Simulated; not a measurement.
Input

```yaml
crystal:
  lattice:
    - [-3.3043270491, 3.302681918, 1.3437348375]
    - [3.302681918, -3.3043270491, 1.3437348375]
    - [1.6852508751, 1.6852508751, -1.3467478981]
  atoms:
    - { symbol: Pd, position: [0.9999725365, 2.74635e-05, 1.0] }
    - { symbol: Pd, position: [0.7500274635, 0.2499725365, 0.5] }
hamiltonian:
  xc: lda
  pseudopotentials:
    kind: paw
    paw:
      Pd: "pseudopotentials/Pd.paw"
basis:
  ecutwfc: 420
  fft_grid_basis: typed
kpoints:
  mp_grid: { grid: [23, 23, 22], shift: [0, 0, 0] }
magnetization:
  spin_polarized: false
scf:
  occupations: { method: fermi_dirac, width: 0.1 }
output:
  stress: true
```

Terminal output

```
Warning: the record states the generating functional pbe (its physics header spells it `PBE`), which answers neither for hamiltonian.xc's functional nor for the lda family's — results may be inconsistent (PPs are generated against a specific XC)
Engine: dft, aarch64-unknown-linux-gnu
Pseudopotentials: kind: paw
Pseudopotential: Pd, paw, valence charge 18, recommended cutoff 420 eV (normal) 
Functional definition: SPW92
  exchange = slater_x
  correlation = pw_c
Crystal: 2 atoms, lattice volume = 29.909 Å³
Basis set: ecut = 420 eV, 581 PW (Γ)
Bands: 22, of which v1, the nominal top of the filled ones, is band 18 counted from 1 (17 counted from 0)
Symmetry: 4 space group operations
Space group: C2/c (ITA 15), of the structure as read, at distance tolerance 3.1e-5 Å
k-points: 3048 of 11638
Non-local potential: Pd, projectors of the file, l = 0: 2, l = 1: 2, l = 2: 2, l = 3: 1
PAW form: soft (Blöchl's): semilocal exchange-correlation on the pseudo side does not see the compensation charge
PAW frozen core: Pd, regenerated for the run's functional, and the local potential with it (the file was generated under x = pbe(κ = 0.804, μ = 0.2195149727645171), c = pbe(β = 0.06672455060314922))
PAW one-centre angular grid: Pd, 590 points (default); XC on 64 Gauss nodes
Initial density: superposition of atomic densities (neutral atoms: chi_scale 0, normalization atom), corrected by the library's trained network
Initial wavefunctions: pseudopotential atomic-orbital guess
Functional: x = slater, c = lda
SCF iter   1: F=—  HF=-13689.046046 eV  |F-HF|=—  |Δ(HF+E_count)|=         —  Δρ=1.34e-2  dr2=3.89e-2  ethr=1.77e-3  ⟨swp⟩=5.0  Hψ=300346  notcnv=0
SCF iter   2: F=—  HF=-13689.037288 eV  |F-HF|=—  |Δ(HF+E_count)|=   8.76e-3  Δρ=5.51e-3  dr2=5.98e-3  ethr=1.08e-4  ⟨swp⟩=1.2  Hψ=96013  notcnv=0
SCF iter   3: F=—  HF=-13689.035525 eV  |F-HF|=—  |Δ(HF+E_count)|=   1.76e-3  Δρ=9.23e-4  dr2=1.21e-4  ethr=1.66e-5  ⟨swp⟩=2.1  Hψ=88042  notcnv=0
SCF iter   4: F=—  HF=-13689.035493 eV  |F-HF|=—  |Δ(HF+E_count)|=   3.26e-5  Δρ=1.18e-4  dr2=1.48e-6  ethr=3.37e-7  ⟨swp⟩=2.2  Hψ=89907  notcnv=0
SCF iter   5: F=—  HF=-13689.035494 eV  |F-HF|=—  |Δ(HF+E_count)|=   1.62e-6  Δρ=1.96e-5  dr2=5.92e-8  ethr=4.12e-9  ⟨swp⟩=2.4  Hψ=115467  notcnv=0
SCF iter   6: F=-13689.035494 eV  HF=-13689.035494 eV  |F-HF|=2.71e-9  |Δ(HF+E_count)|=   3.06e-9  Δρ=4.88e-6  dr2=6.01e-9  ethr=1.64e-10  ⟨swp⟩=2.1  Hψ=202007  notcnv=0
SCF 1 converged in 6 iterations: F = -13689.035494 eV  dr2 = 6.01e-9
SCF converged after 6 iterations
Free energy (F): -13689.035494 eV
Harris-Foulkes:  -13689.035494 eV  (|F-HF|=2.71e-9)
Internal energy: -13688.917011 eV  (E = F + TS)
E sigma→0 (E₀):  -13688.976253 eV
Entropy (-TS):   -0.118483 eV (-59.242 meV/atom)
Fermi energy:    19.124884 eV
--- Per-component energies (eV) ---
  E_band       = -295.925351
  E_kinetic    = 1026.581100
  E_local      = -3558.199728  (includes V_loc(G=0)·N_el)
  E_nonlocal   = 445.865671
  E_hartree    = 1437.880150
  E_xc         = -335.122904
  E_vxc        = -422.352018  (∫ρ·V_xc dr)
  E_paw        = -7245.466091  (= ΣΔE_a)
  E_vpaw       = -663.585638  (= ΣTr[D̂ρ^β])
  E_aug_tail   = 0.000433  (compensation charges beyond the density's cutoff)
  E_ewald      = -5461.817109
  E_core_change = 1.361468  (= ΣΔE_core)
  E_smearing   = -0.118483  (= −TS)
  E_closure    = 0.000000  (closes the sum)
  Σ components = -13689.035494   (vs F -13689.035494, Δ=0.00e0)
--- Stress (GPa, compression-positive) ---
       -7.721287      -0.105274       0.096100
       -0.105274      -7.721287       0.096100
        0.096100       0.096100      -7.418762
  P = ⅓ Tr σ = -7.6204 GPa (-76.204 kbar)
```

The run behind this (2 atoms in its input) took 45 s of wall time on 2 threads (processor not recorded). The program was a development build.
